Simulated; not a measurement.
Theory: DFT PBE, scalar-relativistic, plane waves, PAW. All cells share a 420 eV cutoff and Γ-centred k meshes spaced about 0.3 Å⁻¹ or finer (0.25 for metals, 2π included). No spin polarisation.

Structures of TaTl3Ag3, relaxed with PBE:

A.

```
Ta Tl Ag
1.0
     3.05732    1.76515    5.02303
    -3.05732    1.76515    5.02303
     0.00000   -3.53029    5.02303
Ta Tl Ag
1 3 3
Direct
  0.00000 0.00000 0.00000
  0.00000 0.50000 0.50000
  0.50000 0.50000 0.00000
  0.50000 0.00000 0.50000
  0.50000 0.00000 0.00000
  0.00000 0.00000 0.50000
  0.00000 0.50000 0.00000
```

B.

```
Ta Tl Ag
1.0
     3.16367    1.82655    4.70585
    -3.16367    1.82655    4.70585
     0.00000   -3.65310    4.70585
Ta Tl Ag
1 3 3
Direct
  0.00000 0.00000 0.00000
  0.50000 0.00000 0.00000
  0.00000 0.00000 0.50000
  0.00000 0.50000 0.00000
  0.00000 0.50000 0.50000
  0.50000 0.50000 0.00000
  0.50000 0.00000 0.50000
```

C.

```
Ta Tl Ag
1.0
     6.22368    0.00000    0.00000
    -3.11184    5.38987    0.00000
     0.00000    0.00000    4.81078
Ta Tl Ag
1 3 3
Cartesian
  3.1118 1.7966 2.4054
  -1.5291 4.4761 2.4054
  0.0000 1.8276 2.4054
  1.5291 4.4761 2.4054
  4.5600 0.9605 0.0000
  3.1118 3.4688 0.0000
  1.6637 0.9605 0.0000
```

With PBE the energies per atom relative to A are: B −45 meV, C −68 meV.

Task: Does r2SCAN, as single points on these cells at 500 eV, keep the order?

Result: Two of them come within 10 meV/atom on cells that aren't relaxed at this level, so their order isn't resolved.

```json
{"cell": "A", "group": "R-3m", "coarse PBE screen (meV/atom, to 10)": "0", "PBE, fine mesh (meV/atom)": "0", "r2SCAN at the PBE cell (meV/atom)": "0", "r2SCAN pressure (GPa)": "-2.4", "gap PBE (eV)": "0.00", "gap r2SCAN (eV)": "0.00"}
{"cell": "B", "group": "R-3m", "coarse PBE screen (meV/atom, to 10)": "-40", "PBE, fine mesh (meV/atom)": "-45", "r2SCAN at the PBE cell (meV/atom)": "-58", "r2SCAN pressure (GPa)": "-2.4", "gap PBE (eV)": "0.00", "gap r2SCAN (eV)": "0.00"}
{"cell": "C", "group": "P-6m2", "coarse PBE screen (meV/atom, to 10)": "-60", "PBE, fine mesh (meV/atom)": "-68", "r2SCAN at the PBE cell (meV/atom)": "-65", "r2SCAN pressure (GPa)": "-2.4", "gap PBE (eV)": "0.00", "gap r2SCAN (eV)": "0.00"}
```

Energies count from A, gaps are read on the mesh, and pressure is positive in compression.

Even the lowest cell shown lies +0.35 eV/atom against the elements' standard structures at this level. The k mesh leaves some 4 meV/atom of noise in the energy of each metallic cell. These runs have no spin–orbit coupling, which can matter for Ta and Tl. A magnetic state wasn't ruled out in cells without spin, among them R-3m at 23.2 Å³/atom. With atoms moved at random, C came back. A and B had no clear such test and can be saddle points.

Wall-clock times, where recorded: r2SCAN single point (3 runs, 7 atoms), 73 s to 2 min each on one thread; PBE cell relaxation (3 runs, 7 atoms), 2.8 to 4.7 min each on one thread; PBE phonon run, 16 min on 3 threads. They ran on Intel Xeon at 2.5 GHz (Skylake/Cascade Lake). Launch command of the longest: `dft run input.yaml --threads 3 --pin off --max-ram 7680MiB --backend cpu --events-out ev --progress --plain --runs-dir out`. This isn't a like-for-like benchmark. The hosts were shared with other jobs. The program was a development build.
